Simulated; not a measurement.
## Relaxing K$_{2}$Se in the fluorite type

First guess:

```
CELL_PARAMETERS angstrom
0.00000 3.53655 3.53655
3.53655 0.00000 3.53655
3.53655 3.53655 0.00000
ATOMIC_POSITIONS crystal
Se 0.00000 0.00000 0.00000
K 0.25000 0.25000 0.25000
K 0.75000 0.75000 0.75000
```

The calculation used an electronic-structure code, DFT, PBE, PAW with the program's default frozen-core files, scalar-relativistic.

Cell and atoms relax within the symmetry of the start on a 9×9×9 k mesh with 0.03 eV Fermi–Dirac smearing.

The start is built from a prototype, known or not as a phase of this compound; the cutoff is 420 eV.

Task: What is the pressure of the first guess?

Result: 7.86 GPa.

Task: What does it relax to?

Result: a = 7.740 Å, b = 7.740 Å, c = 7.740 Å, α = 90.00°, β = 90.00°, γ = 90.00° (conventional cell), 38.64 Å³ per atom:
```xyz
3
Lattice="0.0000 3.8699 3.8699 3.8699 0.0000 3.8699 3.8699 3.8699 0.0000" Properties=species:S:1:pos:R:3 pbc="T T T"
Se    0.0000    0.0000    0.0000
K     1.9349    1.9349    1.9349
K     5.8048    5.8048    5.8048
```

Task: How much energy does the relaxation release?

Result: 178 meV/atom.

Cost: the run behind this (3 atoms in its input) took 14 s (wall time) on one thread (processor not recorded). The program was a development build.
